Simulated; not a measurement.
The elements of this relaxed trial crystal are hidden behind letters.

```
lattice vectors (Å)
   3.9301    0.0000    0.0000
  -1.9650    3.4035    0.0000
   0.0000    0.0000    6.9818
fractional positions
X 0.0000 0.0000 0.5000
Z 0.0000 0.0000 0.0000
Q 0.6667 0.3333 0.2394
Q 0.3333 0.6667 0.7606
```

Theory: DFT PBE, scalar-relativistic, plane waves, PAW. Cutoff 420 eV, Γ-centred 15×15×8 mesh (4-atom cell), Gaussian smearing of 0.10 eV, no spin polarisation.

| Property | Result |
| --- | --- |
| Space group | P-3m1 (No. 164) |
| Conventional cell | a = 3.930 Å, c = 6.982 Å |
| Volume per atom | 23.35 Å³ |
| Density | 5.51 g/cm³ |
| Formation energy | −0.82 eV/atom |
| Gap on the 15×15×8 mesh of the 4-atom cell | 0 eV (a metal) |

Energies are uncorrected and count from the elements' standard states at the same level.

Question: X is an s-block element of period 2, Z is a d-block element of period 4 and Q is a p-block element of period 5. Which elements are they?

Answer: X = Li, Z = Ti, Q = Te, so the formula is LiTiTe2. Density times volume gives a mean mass of 5.51 × 23.35/1.6605 = 77.5 u per atom, and this set has 77.5 u. Li has 6 Te at 2.91 Å; Ti has 6 Te at 2.82 Å; Te has 3 Ti at 2.82 Å and 3 Li at 2.91 Å. Other sets within the hints have nearly the same mass, so mass alone doesn't settle it; this one was computed.

These runs have no spin–orbit coupling, which can matter for Te. The cell is a metal run without spin; a magnetic state may lie lower. Symmetry constrained the relaxation, so the result can be a saddle point.

Wall time of the runs with 4 atoms in the input, where recorded: PBE single point, 21 s; PBE cell relaxation (2 runs), 2.4 to 4.4 min each. They ran on one thread of Arm Neoverse N1. Launch command: `dft run input.yaml --threads 1 --pin off --max-ram 2560MiB --backend cpu --events-out ev --progress --plain --runs-dir out`. Each time covers all that its run computed. The hosts were shared, and the program was a development build.
